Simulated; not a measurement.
# Calculated 17O NMR of the central transition for SnO2 at a changed volume

Cell: a diffraction structure from the COD, relaxed with PBE at fixed cell and then changed (volume scaled by 0.96, ions relaxed).

```cif
data_SnO2
_symmetry_space_group_name_H-M 'P4_2/mnm'
_symmetry_Int_Tables_number 136
_cell_length_a 4.6740
_cell_length_b 4.6740
_cell_length_c 3.1434
_cell_angle_alpha 90.000
_cell_angle_beta 90.000
_cell_angle_gamma 90.000
loop_
_atom_site_label
_atom_site_type_symbol
_atom_site_symmetry_multiplicity
_atom_site_Wyckoff_symbol
_atom_site_fract_x
_atom_site_fract_y
_atom_site_fract_z
Sn Sn 2 a 0.0000 0.0000 0.0000
O O 4 f 0.3046 0.3046 0.0000
```

One atom of each set is listed.

All values are calculated (DFT, PBE, plane waves and PAW, scalar-relativistic, 420 eV cutoff, Γ-centred 7×7×9 k-points, Fermi–Dirac smearing 0.02 eV), not measured.

17O has I = 5/2 and Q = -25.58 mb (Pyykkö 2018); at 21.1 T its Larmor frequency is ν₀ = 121.8 MHz. Only the quadrupole interaction is simulated: positions count from each site's isotropic chemical shift, and J coupling is left out, as are shift anisotropy and dipolar coupling, which fast spinning averages.

Q: Give C_Q, η, the quadrupolar product P_Q = |C_Q|(1 + η²/3)^½, the second-order isotropic shift and the breadth of the pattern (fast magic-angle spinning) for each O site.

A: 

| site | first shell | C_Q (MHz) | η | P_Q (MHz) | δ_QIS (ppm) | breadth (kHz) |
| --- | --- | --- | --- | --- | --- | --- |
| O | 3 Sn at 2.01–2.03 Å | 6.23 | 0.15 | 6.26 | -15.8 | 4.31 |

δ_QIS = −(ν_Q²/30ν₀²)[I(I+1) − 3/4](1 + η²/3) × 10⁶ ppm with ν_Q = 3|C_Q|/[2I(2I−1)]; it falls as 1/B₀² in ppm, and the breadth as 1/B₀ in kHz.

At O V_zz stands upright on the plane through its three neighbours (within 1°).

Without spin–orbit coupling (the program notes it for Sn) the gradients can shift by some per cent, and by up to a factor of two, as the program warns. At this changed cell the PBE pressure is 21 GPa.

Cost: the run behind this (6 atoms in its input) took 12 s (wall time) on one thread of Intel Xeon 6975P-C (Granite Rapids), with a peak memory of 0.46 GiB. The command was `dft run input.yaml --threads 1 --pin off --max-ram 3072MiB --backend cpu --events-out ev --progress --plain --runs-dir out`. The host was shared with other jobs. The program was a development build.
